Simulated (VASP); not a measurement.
Crystal: Cd3O2.

```xyz
5
Lattice="3.9769 0.0000 0.0000 -1.9884 3.4441 0.0000 0.0000 0.0000 6.1873" Properties=species:S:1:pos:R:3 pbc="T T T"
Cd    0.0000    0.0000    0.0000
Cd    0.0000    2.2960    3.9908
Cd    1.9884    1.1480    2.1965
O     0.0000    2.2960    1.5159
O     1.9884    1.1480    4.6714
```

The cell was built by a generator and needn't be a form met in nature.

* Program: VASP 6.6.1
* Task: relaxation of cell and atoms
* Functional: PBE
* Potentials or basis: VASP PAW PBE potentials, release 64 (Cd, O)
* Cutoff: 600 eV
* k mesh: 6 × 6 × 4
* Occupations: gaussian, width 0.1 eV
* Spin: no spin polarisation

At the start: pressure -0.7 GPa; volume 16.95 Å³/atom.

How do energy, volume and symmetry change on relaxing?

Over 36 steps the energy falls by 180.8 meV/atom and the volume is 18.89 Å³/atom (+11.5 %); space group P-3m1 (No. 164, to 0.05 Å).

Step by step:
| step | energy change (eV) | largest force (eV/Å) | pressure (GPa) | volume (Å³) |
| --- | --- | --- | --- | --- |
| 1 | 0.0000 | 0.6923 | -0.70 | 84.75 |
| 2 | -0.0667 | 0.4620 | 0.24 | 83.84 |
| 3 | -0.1154 | 0.1882 | 2.42 | 82.30 |
| 4 | -0.1576 | 0.3288 | -0.02 | 85.34 |
| 5 | -0.1620 | 0.3955 | -1.03 | 86.87 |
| 6 | -0.2010 | 0.5436 | -0.48 | 87.47 |
| 7 | -0.3584 | 0.7646 | 1.29 | 89.06 |
| 8 | -0.4543 | 0.4389 | 5.05 | 91.33 |
| 9 | -0.4960 | 0.6330 | 3.50 | 90.51 |
| 10 | -0.4984 | 0.5786 | 3.87 | 90.73 |
| 11 | -0.5059 | 0.5525 | 3.73 | 91.08 |
| 12 | -0.5213 | 0.4775 | 3.27 | 92.14 |
| 13 | -0.5228 | 0.3503 | 2.33 | 94.23 |
| 14 | -0.5271 | 0.4117 | 2.80 | 93.21 |
| 15 | -0.5402 | 0.4108 | 2.40 | 93.47 |
| 16 | -0.5722 | 0.4103 | 1.27 | 94.27 |
| 17 | -0.6057 | 0.4165 | -0.77 | 95.85 |
| 18 | -0.6090 | 0.4211 | -1.48 | 96.45 |
| 19 | -0.6227 | 0.4295 | -1.40 | 96.10 |
| 20 | -0.6630 | 0.4532 | -1.17 | 95.04 |
| 21 | -0.7369 | 0.4811 | -0.50 | 92.89 |
| 22 | -0.8001 | 0.3088 | 2.12 | 88.50 |
| 23 | -0.8029 | 0.3988 | 1.28 | 89.54 |
| 24 | -0.8037 | 0.3691 | 1.58 | 89.14 |
| 25 | -0.8264 | 0.2155 | 0.55 | 90.50 |
| 26 | -0.8266 | 0.1965 | 0.45 | 90.65 |
| 27 | -0.8462 | 0.1944 | 0.01 | 91.55 |
| 28 | -0.8798 | 0.1663 | -1.14 | 94.23 |
| 29 | -0.8827 | 0.2066 | -1.54 | 95.23 |
| 30 | -0.8942 | 0.1768 | -0.82 | 94.71 |
| 31 | -0.8984 | 0.1457 | -0.08 | 94.20 |
| 32 | -0.8985 | 0.1425 | -0.01 | 94.15 |
| 33 | -0.9003 | 0.1199 | 0.04 | 94.13 |
| 34 | -0.9036 | 0.0444 | 0.20 | 94.05 |
| 35 | -0.9038 | 0.0142 | 0.27 | 94.02 |
| 36 | -0.9042 | 0.0217 | -0.03 | 94.45 |

Final structure:
```
Cd O
1.0
     3.81246    0.00000    0.00000
    -1.90623    3.30169    0.00000
     0.00000    0.00000    7.50381
Cd O
3 2
Direct
  0.00000 0.00000 0.00000
  0.33333 0.66667 0.66802
  0.66667 0.33333 0.33198
  0.33333 0.66667 0.34388
  0.66667 0.33333 0.65612
```

The PBE cell relaxation behind this (5 atoms in its input) took 38 min (wall time) on one MPI rank of AMD EPYC 7R43 (Zen 3). The command was `mpirun -np 1 vasp_std > vasp.out`. The host was shared with other jobs.
